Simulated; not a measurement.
The calculation used DFT PBE, scalar-relativistic, plane waves, PAW. All cells share a 420 eV cutoff and Γ-centred k meshes spaced at most about 0.3 Å⁻¹ (about 0.25 or finer for metals, 2π included). No spin polarisation.

These are static total energies at zero pressure.

Two relaxed structures of Ti2Al3N5:

A. Space group I4/mmm (No. 139), tetragonal, a = 2.924 Å, c = 20.941 Å. Ti has 6 N at 2.07–2.21 Å, 8 Ti at 2.90–2.92 Å and 4 Al at 3.02 Å; Al on a site of symmetry 4mm has 6 N at 2.02–2.07 Å, 8 Al at 2.89–2.92 Å and 4 Ti at 3.02 Å; Al on a site of symmetry 4/mmm is surrounded by 6 N at 2.01–2.07 Å; around N on a site of symmetry 4mm lie 5 Al at 2.01–2.07 Å and 1 Ti at 2.21 Å; N on a site of symmetry 4/mmm has 6 Al at 2.02–2.07 Å; 1 more site not described.

B. Space group I4/mmm (No. 139), tetragonal, a = 2.930 Å, c = 21.019 Å. Around Ti lie 6 N at 2.07–2.16 Å, 4 Ti at 2.93 Å and 8 Al at 2.95–2.97 Å; Al on a site of symmetry 4/mmm has 6 N at 2.07–2.12 Å, 4 Al at 2.93 Å and 8 Ti at 2.95 Å; Al on a site of symmetry 4mm is surrounded by 6 N at 2.01–2.11 Å, 8 Al at 2.91–2.93 Å and 4 Ti at 2.97 Å; N on a site of symmetry 4/mmm is surrounded by 4 Al at 2.07 Å and 2 Ti at 2.10 Å; around N on a site of symmetry 4mm lie 4 Ti at 2.07 Å and 2 Al at 2.11–2.12 Å; 1 more site not described.

Task: Which arrangement of the elements on these sites is preferred, and by what margin?

Result: A is lower, by 96 meV/atom. The two share one framework of sites and differ in which element sits where. A has Ti and Al ordered on rock salt sites, space group I4/mmm (No. 139), 9.0 Å³/atom and no gap on its mesh; B has Ti and Al ordered on rock salt sites, space group I4/mmm (No. 139), 9.0 Å³/atom and no gap. Counting N atoms around Al and Ti (those within 1.25 times the shortest such distance or 1.15 times the sum of covalent radii, 1.27 where that leaves under three), A and B both have Ti 6, Al 6. Both come from invented guesses.
